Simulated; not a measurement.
Crystal: CuO.

```
Cu O
1.0
     3.17550    0.00000    0.00000
     0.00000    3.17550    0.00000
     0.00000    0.00000    4.64953
Cu O
2 2
Direct
  0.00000 0.00000 0.00000
  0.50000 0.50000 0.00000
  0.50000 0.00000 0.26700
  0.00000 0.50000 0.73300
```

The cell was built by a generator and needn't be a form met in nature.

Base run:

| Item | Value |
| --- | --- |
| Program | unnamed code |
| Functional | PBE |
| Potentials or basis | built-in PAW |
| Cutoff | 420 eV (not typed: the program's choice for these potentials) |
| k mesh | 8 × 8 × 6 |
| Occupations | fermi-dirac, width 0.05 eV |
| Spin | no spin polarisation |
| Hubbard terms | Cu d U = 4 eV |

Its results: band gap on the k mesh none (metal or under the smearing width); pressure 18.3 GPa; largest force 0.460 eV/Å.

**Question.** The run is repeated on the same cell with these changes: hubbard terms from Cu d U = 4 eV to Cu d U = 1 eV. What comes out?

**Answer.** Band gap on the k mesh none (metal or under the smearing width); pressure 17.1 GPa; largest force 0.807 eV/Å.

Caveats: the run has no spin polarisation; U without spin polarisation on a metal has little footing.

Timing: of two timed runs behind this (PBE+U band structure; inputs of 4 atoms), the shorter took 6.3 s of wall time and the longer 7.9 s, on 2 threads of AMD EPYC 7B13 (Zen 3). The hosts were shared with other jobs. The program was a development build.
